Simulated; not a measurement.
Runs of the program on Ti2C. The structure is trigonal, space group P-3m1 (No. 164). The conventional cell has a = 3.025 Å, b = 3.025 Å, c = 4.838 Å, α = 90.00°, β = 90.00°, γ = 120.00°. Ti (site symmetry 3m) is surrounded by 3 C at 2.10 Å. Around C (site symmetry -3m) lie 6 Ti at 2.10 Å. The cell was built by a generator and needn't be a form met in nature.

```csv
screening (1/Å),gap on the mesh (eV),pressure (GPa),largest force (eV/Å)
0.3,none,2.9,0.25
0.6,none,4.3,0.15
0.4,none,3.4,0.21
0.1,none,2.2,0.33
0.15,none,(b),(a)
```

Alike in all rows: task single point; level HSE06 form with a typed share of exact exchange; potentials or basis built-in PAW; no spin polarisation; cell as given; k mesh 5 × 5 × 3; cutoff (eV) 420; smearing fermi-dirac 0.05 eV; the mesh is coarse, so values aren't converged.

**Question.** Estimate the missing entries.

**Answer.** (a) 0.31; (b) 2.3.

Caveats: all runs use coarse meshes; the PAW data sets come from PBE, with cores solved anew for the run's functional, which leaves a small shift of forces and pressure; the thresholds are loose for stress.

A gap of «none» marks a metal or a gap under the smearing width.

Run times: 5 timed runs behind this (inputs of 3 atoms) needed 10 to 12 s of wall time each (median 10 s), on 2 threads of Arm Neoverse V2. Launch command: `dft run input.yaml --threads 2 --pin off --max-ram 5632MiB --backend cpu --events-out ev --progress --plain --runs-dir out`. The hosts were shared, so the times are rough. The program was a development build.
